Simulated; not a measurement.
The cell is KYSe₂, ordered on the rocksalt lattice (R-3m) with 4 atoms a cell; cell and atoms were relaxed with r2SCAN. K has 6 Se at 3.30 Å; Y has 6 Se at 2.89 Å; Se has 3 Y at 2.89 Å and 3 K at 3.30 Å.

Space group R-3m:H (No. 166). a = 4.200 Å, b = 4.200 Å, c = 22.831 Å, α = 90.00°, β = 90.00°, γ = 120.00°

| atom | site | symmetry | x | y | z |
| --- | --- | --- | --- | --- | --- |
| K | 3a | -3m | 0.0000 | 0.0000 | 0.0000 |
| Y | 3b | -3m | 0.6667 | 0.3333 | 0.8333 |
| Se | 6c | 3m | 0.3333 | 0.6667 | 0.9021 |

The questions ask for values computed with an electronic-structure code on this geometry. These are computed values for a non-magnetic cell that may be hypothetical; none is a measurement.

(1) Is there a gap with PBE, and of what kind?

(2) How does the gap change from PBE to LDA (8×8×8)?

(3) How does the gap change from PBE to PBE+SOC (8×8×8)?

(4) What does r2SCAN give for the gap (8×8×8 mesh)?

(5) What do these levels agree on?

Answers

(1) PBE gives an indirect gap of 1.94 eV, from Γ to F; the least direct gap is 2.73 eV at F.

(2) With LDA the valence top lies at Γ and the conduction bottom at F, 1.80 eV higher; the smallest vertical gap, at F, is 2.59 eV. The gap differs by -0.14 eV from PBE's.

(3) The PBE+SOC gap is indirect, 1.80 eV (Γ to F), below the direct gap of 2.64 eV at F. The gap differs by -0.14 eV from PBE's.

(4) The r2SCAN gap is indirect, 2.36 eV (Γ to F), below the direct gap of 3.17 eV at F. The gap differs by +0.42 eV from PBE's.

(5) For gaps to 0.1 eV, spin-orbit coupling (up to 0.14 eV here) has to be included. All these functionals give a gap of the same kind, indirect.

Only the levels marked +SOC include spin-orbit coupling.

Run times: 6 timed runs behind this (inputs of 4 atoms) took 15 s to 2.3 min of wall time each (median 50 s), on 2 threads of AMD EPYC (Zen 3). Among them: LDA single point, 15 s; PBE band structure, 19 s; r2SCAN single point, 40 s; PBE relaxation, 60 s; r2SCAN relaxation, 84 s. Launch command: `dft run input.yaml --threads 2 --pin off --max-ram 2211MiB --backend cpu --events-out ev --progress --plain --runs-dir out`. Each time covers all that its run computed. The hosts were shared with other jobs. The program was a development build.
